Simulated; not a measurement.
# From the elastic tensor of MoW to moduli and sound speeds

The calculation used an electronic-structure code, DFT PBE, scalar-relativistic, plane waves, PAW. Cutoff 420 eV, 18×18×18 k-points (Γ-centred), Fermi-Dirac smearing of 0.15 eV. No spin polarisation.

Space group Pm-3m (No. 221), cubic, a = 3.172 Å. Mo has 8 W at 2.75 Å and 6 Mo at 3.17 Å; W has 8 Mo at 2.75 Å and 6 W at 3.17 Å.

The cell was found from a structure generator's guess, not taken from experiment. In a metal, frequencies and elastic constants depend on the k mesh and the smearing, soft modes and shear constants most. Spin–orbit coupling is left out, which matters for heavy elements.

Relaxed-ion constants (GPa, on the Cartesian axes of the calculation):
```
487.6 177.7 177.7   0.0   0.0   0.0
177.7 487.6 177.7   0.0   0.0   0.0
177.7 177.7 487.6   0.0   0.0   0.0
  0.0   0.0   0.0 120.1   0.0   0.0
  0.0   0.0   0.0   0.0 120.1   0.0
  0.0   0.0   0.0   0.0   0.0 120.1
```

Density 14.557 g/cm³; 2 atoms in 31.92 Å³.

With S = C⁻¹: B_V = (C11+C22+C33+2(C12+C13+C23))/9, G_V = (C11+C22+C33−C12−C13−C23+3(C44+C55+C66))/15, 1/B_R = S11+S22+S33+2(S12+S13+S23), 15/G_R = 4(S11+S22+S33−S12−S13−S23)+3(S44+S55+S66); Hill is their mean. Then v_l = √((B+4G/3)/ρ), v_t = √(G/ρ), v_m = [(2/v_t³+1/v_l³)/3]^(−1/3) and Θ = (ħ/k_B)·v_m·(6π²n/V)^(1/3) for n atoms in the volume V; E = 9BG/(3B+G), ν = (3B−2G)/(2(3B+G)) and A^U = 5G_V/G_R + B_V/B_R − 6.

```json
{"Bulk modulus, Voigt / Reuss / Hill": "281.0 / 281.0 / 281.0 GPa", "Shear modulus, Voigt / Reuss / Hill": "134.0 / 131.9 / 133.0 GPa", "Young's modulus": "345 GPa", "Poisson ratio": "0.296", "Pugh ratio B/G": "2.11 (over 1.75, the rule of thumb for ductile)", "Universal anisotropy index": "0.08", "Longitudinal and transverse sound speeds": "5611 and 3022 m/s", "Debye temperature from the mean sound speed": "399 K"}
```

Run time: the PBE elastic-constant run behind this (2 atoms in its input) took 8.1 min of wall time on one thread of Intel Xeon at 2.5 GHz (Skylake/Cascade Lake), with a peak memory of 0.78 GiB. Command: `dft run input.yaml --threads 1 --pin off --max-ram 2560MiB --backend cpu --events-out ev --progress --plain --runs-dir out`. The host was shared with other jobs. The program was a development build.
